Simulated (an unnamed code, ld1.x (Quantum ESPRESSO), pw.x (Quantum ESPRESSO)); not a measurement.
## bromine (Br): does the PAW potential hold in the solid?

Br, PAW, made with ld1.x (Quantum ESPRESSO) 7.5 (LDA (PW92), scalar-relativistic). Core [Ar] 3d10, reference 4s2 4p5. Waves: 4s (bound): rcut 1.20, rcutus 1.50 bohr; 4s channel at 1.45 Ry: rcut 1.20, rcutus 1.50 bohr; 4p (bound): rcut 1.25, rcutus 1.65 bohr; 4p channel at 0.95 Ry: rcut 1.25, rcutus 1.65 bohr; 4d channel at 0.05 Ry: rc 1.95 bohr. Local part: the d channel. Core correction: Bessel-smoothed model core, default radius (core density twice the valence density). Augmentation charge: PSQ, inside the norm-conserving radii.

Atomic tests: cutoffs needed: 18 Ry and 35 Ry (the cutoffs (Ry, on a coarse ladder) from which the occupation-weighted sum of valence levels, in a spherical-Bessel basis at the reference potential, stays within 10 and 1 mRy of its value at 400 Ry); ghost test: no extra level below or beside the all-electron valence levels (s, p, d, f tested) (spherical-Bessel basis up to 400 Ry, 20 bohr box); largest excitation error: -219 meV (all-electron minus pseudo) for 4s2 4p1, out of 7 test configurations.

Crystal test: bcc Br in pw.x 7.5, no spin, 13³ k-points, Fermi–Dirac smearing 0.01 Ry, cutoffs 45/360 Ry. The reference is all-electron LAPW (unnamed code) with the same functional, mesh and smearing; V0 and B0 come from Birch–Murnaghan fits to the pressures at five volumes. Errors are pseudo minus all-electron; Δ is the rms difference of the E(V) curves that follow from these fits, minima aligned, over ±6 % about the mean V0. Mesh and smearing are coarse, so the numbers serve the comparison and aren't converged zero-temperature values; the lattice is a test structure that the element need not adopt.

All-electron: a0 = 3.605 Å (V0 = 23.43 Å³/atom), B0 = 45.9 GPa.

Problem. How far does the potential miss the all-electron equation of state?

Solution. mean pressure error (GPa): +0.14; a0 (Å): 3.609; a0 error (%): +0.10; B0 error (%): +0.1; Δ (meV/atom): 0.7.

```tsv
V (Å³/atom)	P all-electron (GPa)	P pseudo (GPa)
22.430	2.24	2.42
23.020	0.85	1.01
23.610	-0.34	-0.21
24.200	-1.36	-1.24
24.791	-2.23	-2.13
```

Problem. At the middle volume, how do free energy and pressure move when the wave cutoff is lowered (ecutrho held at 360 Ry)?

Solution.

```
cutoff (Ry)  shift of F (meV/atom)  shift of P (GPa)
         20                  +48.1             -0.66
         27                  +23.0             -0.32
         36                   +2.9             -0.17
```

The run at the middle volume (84 k-points, 5 iterations) took about 3.9 s on one core of a shared host (Intel(R) Xeon(R) 6975P-C, 192 threads, 378 GiB, load 75).
